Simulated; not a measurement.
Computed with an electronic-structure code, DFT PBE, scalar-relativistic, plane waves, PAW. Settings: cutoff 420 eV, Γ-centred meshes spaced at most about 0.3 Å⁻¹, and about 0.25 Å⁻¹ or finer for metals (2π included), Gaussian smearing. Spin is collinear.

Each guess is relaxed in cell and atoms at zero pressure, on a coarse mesh first where it starts far from rest and then on a converged one. The steps can't lower the symmetry of the start, but it can rise. Energies are static (0 K, no zero-point motion).

Two unrelaxed guesses for TaBr4F:

Guess 1.

```yaml
crystal:
  lattice:
    - [0.00000, 4.42579, 4.42579]
    - [4.42579, 0.00000, 4.42579]
    - [4.42579, 4.42579, 0.00000]
  atoms:
    - { symbol: Ta, position: [0.75000, 0.75000, 0.75000] }
    - { symbol: Br, position: [0.87511, 0.37496, 0.37496] }
    - { symbol: Br, position: [0.37496, 0.37496, 0.37496] }
    - { symbol: Br, position: [0.37496, 0.87511, 0.37496] }
    - { symbol: Br, position: [0.37496, 0.37496, 0.87511] }
    - { symbol: F, position: [0.00000, 0.00000, 0.00000] }
```

Guess 2.

```yaml
crystal:
  lattice:
    - [4.33755, 0.00000, 0.00000]
    - [0.00000, 4.33755, 0.00000]
    - [0.00000, 0.00000, 7.34635]
  atoms:
    - { symbol: Ta, position: [0.00000, 0.00000, 0.00000] }
    - { symbol: Br, position: [0.00000, 0.00000, 0.60497] }
    - { symbol: Br, position: [0.50000, 0.50000, 0.10512] }
    - { symbol: Br, position: [0.50000, 0.50000, 0.89488] }
    - { symbol: Br, position: [0.00000, 0.00000, 0.39503] }
    - { symbol: F, position: [0.50000, 0.50000, 0.50000] }
```

Question: Which guess leads to the lower structure, and by how much?

Answer: Guess 2 ends lower, by 0.85 eV/atom. Guess 1: F-43m at 28.9 Å³/atom → F-43m at 24.2 Å³/atom; Guess 2: P4/mmm at 23.0 Å³/atom → P4/mmm at 29.9 Å³/atom. Counting Br or F atoms around Ta (for each partner element, those within 1.25 times its shortest distance or 1.15 times the sum of covalent radii, where it is the nearest in units of that sum or under 1.3; the shortest distance is added where it exceeds 1.18 times the sum of covalent radii), the end of guess 1 has Ta 12 from 3.5 Å and the end of guess 2 has Ta 2. End of guess 1. Conventional cell: a = 8.341 Å. Ta has 12 Br at 3.46 Å and 4 F at 3.61 Å; Br has 6 Br at 2.94–2.96 Å, 3 Ta at 3.46 Å and 3 F at 3.46 Å; F has 12 Br at 3.46 Å and 4 Ta at 3.61 Å (long against the sum of covalent radii). End of guess 2. Conventional cell: a = 4.798 Å, c = 7.784 Å. Ta is surrounded by 2 Br at 2.36 Å; around Br on its first site lies 1 Ta at 2.36 Å; F has 2 Br at 2.53 Å (long against the sum of covalent radii); 1 more site not described.

Ends held by symmetry can be saddle points. Neither end is the lowest form computed: that has space group F-43m (No. 216) and lies 0.81 eV/atom below the better end. Even the lowest of the cells shown lies +0.08 eV/atom against the elements. These runs have no spin–orbit coupling, which can matter for Ta. The magnetic state reached may not be the lowest. Some types were kept out of the candidates beforehand, so the set may lack a known form.
